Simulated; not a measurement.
Here is an unrelaxed guess for InGa3N4.

```cif
data_structure
_symmetry_space_group_name_H-M 'P 1'
_symmetry_Int_Tables_number 1
_cell_length_a 6.0792
_cell_length_b 6.0792
_cell_length_c 6.0792
_cell_angle_alpha 131.810
_cell_angle_beta 131.810
_cell_angle_gamma 70.529
_cell_volume 122.30
loop_
_atom_site_label
_atom_site_type_symbol
_atom_site_fract_x
_atom_site_fract_y
_atom_site_fract_z
_atom_site_occupancy
In1 In 0.50000 0.50000 0.00000 1
Ga1 Ga 0.75000 0.25000 0.50000 1
Ga2 Ga 0.25000 0.75000 0.50000 1
Ga3 Ga 0.00000 0.00000 0.00000 1
N1 N 0.87500 0.37500 0.00000 1
N2 N 0.62500 0.62500 0.50000 1
N3 N 0.37500 0.87500 0.00000 1
N4 N 0.12500 0.12500 0.50000 1
```

Method: DFT PBE, scalar-relativistic, plane waves, PAW. Cutoff 420 eV; k points 6×6×6 on the computed 8-atom cell (Γ-centred); Gaussian smearing, width 0.10 eV; no spin polarisation.

Energies over the elements count from the elements' standard structures at the same level (N₂ as a molecule), with no fitted energy shifts.

Problem. Estimate its pressure, forces and energy as it stands.

Solution. The pressure is -17.0 GPa (the mean over three directions, positive in compression), the largest force is 1.70 eV/Å, and the energy is −0.04 eV/atom against the elements. The shortest distance is 2.15 Å.

Problem. How much does it gain on relaxing, and where does it end?

Solution. Relaxing gains about 0.23 eV/atom in 10 ionic steps and ends at −0.269 eV/atom on the finer mesh. The symmetry stays I-42m (No. 121). The volume per atom shrinks by 16.7 %, from 15.3 to 12.7 Å³. The shortest distance goes from 2.15 Å (Ga–N and In–N) to 1.97 Å (Ga–N). Conventional cell: a = 4.679 Å, c = 9.307 Å. In is surrounded by 4 N at 2.16 Å; Ga on a site of symmetry -4 is surrounded by 4 N at 1.99 Å; N has 3 Ga at 1.97–1.99 Å and 1 In at 2.16 Å; 1 more site not described.

The last run used an 8×8×8 mesh for its 8-atom cell and Gaussian smearing of 0.02 eV. The relaxation can't lower the symmetry of the start. Symmetry constrained the relaxation, so the result can be a saddle point.

Wall times with 8 atoms in the input, where recorded: PBE single point (2 runs), 25 to 98 s each; PBE cell relaxation (2 runs), 2.9 to 3.5 min each. They ran on one thread of Intel Xeon at 2.5 GHz (Skylake/Cascade Lake). Launch command: `dft run input.yaml --threads 1 --pin off --max-ram 2560MiB --backend cpu --events-out ev --progress --plain --runs-dir out`. Each time covers all that its run computed. The hosts were shared with other jobs. The program was a development build.
